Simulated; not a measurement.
BAu: reading a single point

```
CELL_PARAMETERS angstrom
2.88480 -0.00171 -0.00151
-0.00171 2.88571 0.00003
-0.00151 0.00003 2.88835
ATOMIC_POSITIONS crystal
Au 0.03310 0.02580 0.02555
B 0.48949 0.46808 0.45450
```

The numbers come from plane-wave PAW DFT: PBEsol, no spin polarisation, 420 eV, 6×6×6 (shifted by 0.5, 0, 0 steps) k points, fermi-dirac occupations (width 0.0164 eV). Nothing was relaxed.

Stress: The pressure is 4.6 GPa (compression positive), so with the atoms held at these fractions the cell would first expand. The principal stresses 1.2, 2.8, 9.8 GPa differ, so its shape would change too.
Charges: Bader charges in e: B +0.19, Au -0.19. In the mean B gives up most and Au takes most.
Formation energy: 1.26 eV an atom against the elements' usual phases (free molecules for gases, crystals otherwise, with no correction for O₂ or N₂), so at this geometry it isn't bound against them. Relaxing would lower it.
Forces: The largest is on B2 (and as large on other atoms): 0.24 eV/Å, components (0.15, 0.15, 0.12). It makes 175° with the line to a nearest neighbour, Au1 at 2.21 Å, pointing away from it.
Electronic structure: It is a metal, with about 0.52 states/eV a cell as the mean within 0.25 eV of the Fermi level, mostly B p (47 %), B s (28 %) and Au d (16 %).

Origin: a known structure type with other elements, at an estimated volume, so it need not be a known compound. Caveats: the k mesh is coarse if the cell is a metal.

Run time: the run behind this (2 atoms in its input) needed 22 s on one thread (processor not recorded). The program was a development build.
